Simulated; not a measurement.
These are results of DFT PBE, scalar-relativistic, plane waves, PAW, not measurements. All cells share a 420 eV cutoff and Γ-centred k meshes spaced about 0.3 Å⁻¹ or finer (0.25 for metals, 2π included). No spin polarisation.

A search over trial structures of Cd5O2 gave this relaxed cell.

```cif
data_structure
_symmetry_space_group_name_H-M 'P-3m1'
_symmetry_Int_Tables_number 164
_cell_length_a 3.3575
_cell_length_b 3.3575
_cell_length_c 12.7565
_cell_angle_alpha 90.000
_cell_angle_beta 90.000
_cell_angle_gamma 120.000
_cell_volume 124.53
loop_
_atom_site_label
_atom_site_type_symbol
_atom_site_symmetry_multiplicity
_atom_site_Wyckoff_symbol
_atom_site_fract_x
_atom_site_fract_y
_atom_site_fract_z
_atom_site_occupancy
Cd1 Cd 1 a 0.00000 0.00000 0.00000 1
Cd2 Cd 2 d 0.33333 0.66667 0.21985 1
Cd3 Cd 2 d 0.66667 0.33333 0.40707 1
O1 O 2 d 0.33333 0.66667 0.89096 1
```

Question: Is this structure dynamically stable?

Answer: As far as tested, yes. The phonons on a 3×3×1 q mesh of the computed 7-atom cell show no imaginary mode. (Phonon run: 12×12×4 k mesh, Gaussian smearing of 0.10 eV.) After random moves of the atoms it relaxes back. The optical modes at Γ run from 22 to 388 cm⁻¹. Around Cd on a site of symmetry -3m lie 6 O at 2.39 Å and 12 Cd at 3.36–3.41 Å; Cd on a site of symmetry 3m has 3 O at 2.40 Å, 3 Cd at 3.08 Å and 9 Cd at 3.36–3.41 Å; Cd on a second site of symmetry 3m is surrounded by 6 Cd at 3.06–3.08 Å, 6 Cd at 3.36 Å and 1 O at 3.80 Å; O has 6 Cd at 2.39–2.40 Å, 9 O at 3.36–3.39 Å and 1 Cd at 3.80 Å.

Phonons of metals hang on the k mesh and the smearing.

Wall-clock times, where recorded: PBE cell relaxation (7 atoms), 72 s on one thread; PBE phonon run, 19 min on 3 threads. They ran on Intel Xeon 6975P-C (Granite Rapids). Launch command of the longer: `dft run input.yaml --threads 3 --pin off --max-ram 7680MiB --backend cpu --events-out ev --progress --plain --runs-dir out`. This isn't a like-for-like benchmark. The hosts were shared with other jobs. The program was a development build.
